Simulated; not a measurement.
Trial structure of Sn3PbS4, not yet relaxed:

```xyz
8
Lattice="4.5718 0.0000 0.0000 0.0000 3.9909 0.0000 0.0000 0.0000 11.4900" Properties=species:S:1:pos:R:3 pbc="T T T"
Sn    3.9753    1.9954    7.1425
Sn    0.5964    0.0000    4.3474
Sn    1.6895    0.0000   10.0924
Pb    2.8823    1.9954    1.3976
S     2.3343    1.9954    3.9927
S     2.2374    0.0000    7.4972
S     0.0484    0.0000    1.7522
S     4.5233    1.9954    9.7377
```

Theory: DFT PBE, scalar-relativistic, plane waves, PAW. Settings: cutoff 420 eV, Γ-centred mesh 4×4×2 on the computed 8-atom cell, Gaussian smearing of 0.10 eV; no spin polarisation.

Formation energies are uncorrected and refer to the elements' standard structures at the same level. The references include grey tin.

Question: What does a single point on this coarse mesh give?

Answer: The pressure is 1.2 GPa (the mean over three directions, positive in compression), the largest force is 0.77 eV/Å, and the energy is −0.46 eV/atom against the elements. The shortest distance is 2.65 Å.

Question: Is it a good guess?

Answer: A good one: relaxing gains under 0.03 eV/atom in 12 ionic steps and ends at −0.472 eV/atom on the finer mesh. The symmetry stays Pm (No. 6). The volume per atom stays near 26.1 Å³. The shortest distance goes from 2.65 Å (Pb–S and Sn–S) to 2.61 Å (Sn–S). Conventional cell: a = 4.407 Å, b = 4.075 Å, c = 11.621 Å, β = 90.6°. Around Sn on its first site lie 3 S at 2.70 Å and 3 S at 3.36–3.37 Å; Pb has 3 S at 2.77–2.82 Å and 2 S at 3.24 Å; S on its first site has 2 Sn at 2.69 Å and 1 Pb at 2.77 Å; 5 more sites not described.

The last run used a 6×8×4 mesh (in the run's order of axes) for its 8-atom cell and Gaussian smearing of 0.02 eV. Weakly bound directions are ill-defined at this level, which has no dispersion term. These runs have no spin–orbit coupling, which can matter for Pb. The reference form of S is held partly by dispersion forces, which this level lacks. The relaxation can't lower the symmetry of the start, and the grade says only how near the guess is to its own end. A structure relaxed within its symmetry needn't be a true minimum.

Wall-clock times with 8 atoms in the input, where recorded: PBE single point, 2.2 s; PBE cell relaxation (2 runs), 15 to 51 s each. They ran on 4 threads of Intel Xeon Platinum 8581C (Emerald Rapids). Launch command: `dft run input.yaml --threads 4 --pin off --max-ram 8192MiB --backend cpu --events-out ev --progress --plain --runs-dir out`. The times give a sense of scale, and aren't a controlled comparison. The hosts were shared, so the times are rough. The program was a development build.
